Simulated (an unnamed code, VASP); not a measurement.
TiTe: VASP beside the unnamed code

```xyz
2
Lattice="0.0000 3.2659 3.2659 3.2659 0.0000 3.2659 3.2659 3.2659 0.0000" Properties=species:S:1:pos:R:3 pbc="T T T"
Ti    0.0000    0.0000    0.0000
Te    1.6329    1.6329    1.6329
```

Change from the starting cell: volume scaled by 0.96.

Alike in both runs: task single point; functional PBE; k mesh 7 × 7 × 7; occupations fermi-dirac, width 0.05 eV; no spin polarisation.

|  | VASP | unnamed code |
| --- | --- | --- |
| version | VASP 6.6.1 | unnamed code |
| potentials or method | VASP PAW PBE potentials, release 64 (Ti_sv, Te) | unnamed-code PAW |
| plane-wave cutoff (eV) | 520 | 420 |
| valence electrons in the cell | 18 | 28 |

```tsv
	VASP	unnamed code	unnamed code less VASP
gap on the k mesh at the Fermi level (eV)	none	none	-
pressure (GPa)	-5.2	-5.2	-0.02
```

A gap of «none» marks a metal or a gap that the smearing closes. With one functional, cell and mesh, what is left measures potentials, basis and numerics. The two sets of potentials don't hold the same shells in valence.

The runs have no spin-orbit coupling, so splittings on Te are missing.

Cost of the runs:

- unnamed code: 1.7 s of wall time on 1 thread of an Intel Xeon at 2.3 GHz, started by `dft run input.yaml --threads 1 --pin off --max-ram 3584MiB --backend cpu --events-out ev --progress --plain --runs-dir out`.

Each time is that of a single run on a host shared with other jobs, which can slow it. A run may also have computed things that aren't shown. The unnamed code was a development build. These times show the scale of the cost.
